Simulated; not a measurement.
Theory: DFT PBE, scalar-relativistic, plane waves, PAW. All cells share a 420 eV cutoff and Γ-centred k meshes spaced at most about 0.3 Å⁻¹ (about 0.25 or finer for metals, 2π included). No spin polarisation.

Each guess is relaxed in cell and atoms at zero pressure, on a coarse mesh first where it starts far from rest and then on a converged one. The steps can't lower the symmetry of the start, but it can rise. Energies are static (0 K, no zero-point motion).

Two unrelaxed guesses for Be2CdS2:

A.

```cif
data_structure
_symmetry_space_group_name_H-M 'P6/mmm'
_symmetry_Int_Tables_number 191
_cell_length_a 3.7727
_cell_length_b 3.7727
_cell_length_c 8.1388
_cell_angle_alpha 90.000
_cell_angle_beta 90.000
_cell_angle_gamma 120.000
_cell_volume 100.32
loop_
_atom_site_label
_atom_site_type_symbol
_atom_site_symmetry_multiplicity
_atom_site_Wyckoff_symbol
_atom_site_fract_x
_atom_site_fract_y
_atom_site_fract_z
_atom_site_occupancy
Be1 Be 2 d 0.33333 0.66667 0.50000 1
Cd1 Cd 1 b 0.00000 0.00000 0.50000 1
S1 S 2 e 0.00000 0.00000 0.24585 1
```

B.

```cif
data_structure
_symmetry_space_group_name_H-M 'I4/mmm'
_symmetry_Int_Tables_number 139
_cell_length_a 4.0895
_cell_length_b 4.0895
_cell_length_c 9.5511
_cell_angle_alpha 90.000
_cell_angle_beta 90.000
_cell_angle_gamma 90.000
_cell_volume 159.74
loop_
_atom_site_label
_atom_site_type_symbol
_atom_site_symmetry_multiplicity
_atom_site_Wyckoff_symbol
_atom_site_fract_x
_atom_site_fract_y
_atom_site_fract_z
_atom_site_occupancy
Be1 Be 4 d 0.50000 0.00000 0.25000 1
Cd1 Cd 2 a 0.00000 0.00000 0.00000 1
S1 S 4 e 0.50000 0.50000 0.13303 1
```

Question: Where do they end, and which end is lower?

Answer: B ends lower, by 1.28 eV/atom. A: P6/mmm at 20.1 Å³/atom → P6/mmm at 23.2 Å³/atom; B: I4/mmm at 16.0 Å³/atom → I4/mmm at 23.0 Å³/atom. Counting S atoms around Be and Cd (those within 1.25 times the shortest such distance or 1.15 times the sum of covalent radii, 1.27 where that leaves under three; the shortest distance is added where it exceeds 1.18 times the sum of covalent radii), the end of A has Be 6 from 3.8 Å, Cd 2 and the end of B has Be 4, Cd 8 from 4.3 Å. The end of A holds S–S pairs (shortest 1.94 Å); in the end of B the shortest S–S distance is 3.45 Å. End of A. Conventional cell: a = 4.170 Å, c = 7.713 Å. Around Be lie 3 Be at 2.41 Å and 3 Cd at 2.41 Å; Cd has 6 Be at 2.41 Å and 2 S at 2.88 Å; around S lie 1 S at 1.94 Å and 1 Cd at 2.88 Å. End of B. Conventional cell: a = 3.447 Å, c = 19.315 Å. Be has 4 S at 2.12 Å and 4 Be at 2.44 Å; around Cd lie 4 Cd at 3.45 Å; S is surrounded by 4 Be at 2.12 Å.

Ends held by symmetry can be saddle points. Neither end is the lowest form computed: that has space group P-3m1 (No. 164) and lies 53 meV/atom below the better end. No dispersion correction is applied, so the spacing and binding between layers, chains or molecules are poorly described (I4/mmm), and this can change margins and order among such cells. Some types were kept out of the candidates beforehand, so the set may lack a known form.
